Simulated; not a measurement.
# MgSiP2: the band gap up the ladder of functionals

An exercise on one series of results from a longer session: the logs are not shown, and one member is left open.

The runs shown are made with an electronic-structure code. PAW datasets, plane waves. Spin-unpolarised throughout. Whether this structure exists isn't addressed.

## The system as given

The cell was relaxed beforehand with r2SCAN.

It is tetragonal, I-42d (No. 122); a = 5.720 Å, c = 10.201 Å in the conventional setting, 20.86 Å³ an atom. Around Mg lie 4 P at 2.54 Å; around P lie 2 Si at 2.25 Å and 2 Mg at 2.54 Å; around Si lie 4 P at 2.25 Å.

The structure in full:

```
Mg P Si
1.0
    -2.85991    2.85991    5.10048
     2.85991   -2.85991    5.10048
     2.85991    2.85991   -5.10048
Mg P Si
2 4 2
Direct
  0.00000 0.00000 0.00000
  0.75000 0.25000 0.50000
  0.37500 0.41769 0.54269
  0.16769 0.62500 0.04269
  0.87500 0.83231 0.45731
  0.58231 0.12500 0.95731
  0.50000 0.50000 0.00000
  0.25000 0.75000 0.50000
```

Set-up of the first run:

Contents of input.yaml:

```yaml
crystal:
  lattice:
    - [-2.8599135984, 2.8599135984, 5.1004821298]
    - [2.8599135984, -2.8599135984, 5.1004821298]
    - [2.8599135984, 2.8599135984, -5.1004821298]
  atoms:
    - { symbol: Mg, position: [0.0, 0.0, 0.0] }
    - { symbol: P, position: [0.375, 0.4176862041, 0.5426862041] }
    - { symbol: Mg, position: [0.75, 0.25, 0.5] }
    - { symbol: P, position: [0.1676862041, 0.625, 0.0426862041] }
    - { symbol: Si, position: [0.5, 0.5, 0.0] }
    - { symbol: P, position: [0.875, 0.8323137959, 0.4573137959] }
    - { symbol: Si, position: [0.25, 0.75, 0.5] }
    - { symbol: P, position: [0.5823137959, 0.125, -0.0426862041] }
kpoints:
  mp_grid: { grid: [6, 6, 6] }
  band_path:
    path:
      - [[0.0, 0.0, 0.0], [-5.869908350319e-18, 5.869908350319e-18, 0.5], [0.25, 0.25, 0.25], [2.54392009311e-17, 0.5, -2.54392009311e-17], [0.0, 0.0, 0.0], [0.5, 0.5, -0.5], [0.3286001497652, 0.6713998502348, -0.3286001497652]]
      - [[-0.3286001497652, 0.3286001497652, 0.3286001497652], [0.0, 0.0, 0.0]]
      - [[-5.869908350319e-18, 5.869908350319e-18, 0.5], [-0.1572002995305, 0.1572002995305, 0.5]]
      - [[0.5, 0.5, -0.1572002995305], [0.5, 0.5, -0.5]]
    npoints: 10
hamiltonian:
  xc: pbe
scf:
  occupations: { method: fermi_dirac, width: 0.02 }
  n_extra_bands: 6
output:
  forces: true
  stress: true
  eigenvalues: true
  write_density: true
  write_potential: true
  elf: true
  volumetric_format: npy
```

Run with:

```bash
dft run input.yaml --threads 2 --pin off --max-ram 20275MiB --backend cpu --events-out ev --progress --plain --runs-dir out
```

Among the steps run: PBE band path; r2SCAN at the same geometry; HSE06; PBE0.

One table of the session follows, with a row left open; its other results are not shown here.

| level | gap (eV) |
| --- | --- |
| PBE | 1.35 |
| r2SCAN | ? |
| HSE06 | 2.00 |
| PBE0 | 2.67 |

Estimate the missing values for r2SCAN.

**Answer.** gap (eV): 1.62. In the column «gap (eV)» it lies between PBE (1.35) and HSE06 (2.00).

Meshes: PBE 6×6×6, r2SCAN 6×6×6, HSE06 4×4×4, PBE0 4×4×4

The gap runs from 1.35 eV (PBE) to 2.67 eV (PBE0). PBE reaches 67 % of the HSE06 value, and r2SCAN 81 %. PBE0 lies 0.67 eV above HSE06, which differs from it by screening the long-range exchange.

Limits of these values: Warnings in the runs' records: stress scf threshold loose, stress exchange threshold loose.

Wall-clock times with 8 atoms in the input: PBE band structure, 13 s on 2 threads; r2SCAN single point, 14 s on 2 threads; HSE06 single point, 43 s on one NVIDIA H100 GPU, with 2 threads; PBE0 single point, 49 s on one NVIDIA H100 GPU, with 2 threads. They ran on 2 threads of AMD EPYC 7R13 (Zen 3), plus one NVIDIA H100 GPU for 2 of the runs. The times give a sense of scale, and aren't a controlled comparison. The hosts were shared, and the program was a development build.
